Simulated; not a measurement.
# NaGaTe2: the band gap up the ladder of functionals

One table from this session's results is given with a row withheld; the runs are named, their logs left out.

Code: an electronic-structure code. PAW datasets, plane waves. The calculation is spin-unpolarised, and the structure need not be a phase that has been made.

## The cell

The cell was relaxed beforehand with r2SCAN.

Space group I-42d (No. 122), tetragonal; a = 7.146 Å, c = 10.613 Å in the conventional setting, 33.87 Å³ an atom. Around Na lie 4 Te at 3.12 Å; around Te lie 2 Ga at 2.62 Å and 2 Na at 3.12 Å; around Ga lie 4 Te at 2.62 Å.

As a file:

```cif
data_structure
_symmetry_space_group_name_H-M 'I-42d'
_symmetry_Int_Tables_number 122
_cell_length_a 7.1462
_cell_length_b 7.1462
_cell_length_c 10.6130
_cell_angle_alpha 90.000
_cell_angle_beta 90.000
_cell_angle_gamma 90.000
_cell_volume 541.99
loop_
_atom_site_label
_atom_site_type_symbol
_atom_site_symmetry_multiplicity
_atom_site_Wyckoff_symbol
_atom_site_fract_x
_atom_site_fract_y
_atom_site_fract_z
_atom_site_occupancy
Na1 Na 4 a 0.00000 0.00000 0.00000 1
Te1 Te 8 d 0.30528 0.25000 0.12500 1
Ga1 Ga 4 b 0.50000 0.50000 0.00000 1
```

The first run:

The input, input.yaml:

```yaml
crystal:
  lattice:
    - [-3.573109726, 3.573109726, 5.3065200017]
    - [3.573109726, -3.573109726, 5.3065200017]
    - [3.573109726, 3.573109726, -5.3065200017]
  atoms:
    - { symbol: Na, position: [0.0, 0.0, 0.0] }
    - { symbol: Te, position: [0.375, 0.4302816998, 0.5552816998] }
    - { symbol: Na, position: [0.75, 0.25, 0.5] }
    - { symbol: Te, position: [0.1802816998, 0.625, 0.0552816998] }
    - { symbol: Ga, position: [0.5, 0.5, 0.0] }
    - { symbol: Te, position: [0.875, 0.8197183002, 0.4447183002] }
    - { symbol: Ga, position: [0.25, 0.75, 0.5] }
    - { symbol: Te, position: [0.5697183002, 0.125, -0.0552816998] }
kpoints:
  mp_grid: { grid: [6, 6, 6] }
  band_path:
    path:
      - [[0.0, 0.0, 0.0], [4.81765828805e-18, -4.81765828805e-18, 0.5], [0.25, 0.25, 0.25], [-2.41895020664e-17, 0.5, 2.41895020664e-17], [0.0, 0.0, 0.0], [0.5, 0.5, -0.5], [0.3633478022336, 0.6366521977664, -0.3633478022336]]
      - [[-0.3633478022336, 0.3633478022336, 0.3633478022336], [0.0, 0.0, 0.0]]
      - [[4.81765828805e-18, -4.81765828805e-18, 0.5], [-0.2266956044672, 0.2266956044672, 0.5]]
      - [[0.5, 0.5, -0.2266956044672], [0.5, 0.5, -0.5]]
    npoints: 10
hamiltonian:
  xc: pbe
scf:
  occupations: { method: fermi_dirac, width: 0.02 }
  n_extra_bands: 6
output:
  forces: true
  stress: true
  eigenvalues: true
```

Launch:

```console
> dft run input.yaml --threads 2 --pin off --max-ram 29491MiB --backend cpu --events-out ev --progress --plain --runs-dir out
```

Steps of the session up to this table: PBE band path; r2SCAN; HSE06 at the same geometry; PBE+SOC; PBE0 at the same geometry.

One table of the session follows, with a row left open; its other results are not shown here.

```
  level  gap (eV)
    PBE         ?
 r2SCAN      1.98
  HSE06      2.30
PBE+SOC      1.32
   PBE0      2.92
```

Estimate the missing values for PBE.

The run gave: gap (eV): 1.49. In the column «gap (eV)» it lies between PBE+SOC (1.32) and r2SCAN (1.98).

Meshes: PBE 6×6×6, r2SCAN 6×6×6, HSE06 4×4×4, PBE+SOC 6×6×6, PBE0 4×4×4

In words: The gap runs from 1.32 eV (PBE+SOC) to 2.92 eV (PBE0). PBE reaches 65 % of the HSE06 value, and r2SCAN 86 %. PBE0 lies 0.62 eV above HSE06, which differs from it by screening the long-range exchange.

Limits of these values: Warnings in the runs' records: stress scf threshold loose, stress exchange threshold loose.

Time and hardware: 5 timed runs behind this (inputs of 8 atoms) needed 19 s to 4.2 min of wall time each (median 50 s), on 2 threads of AMD EPYC 7R13 (Zen 3), plus one NVIDIA H100 GPU for 3 of the runs. For example: r2SCAN single point, 47 s on 2 threads; PBE band structure, 50 s on 2 threads; PBE0 single point, 2.7 min on one NVIDIA H100 GPU, with 2 threads; HSE06 single point, 4.2 min on one NVIDIA H100 GPU, with 2 threads. The times give a sense of scale, and aren't a controlled comparison. The hosts were shared with other jobs. The program was a development build.
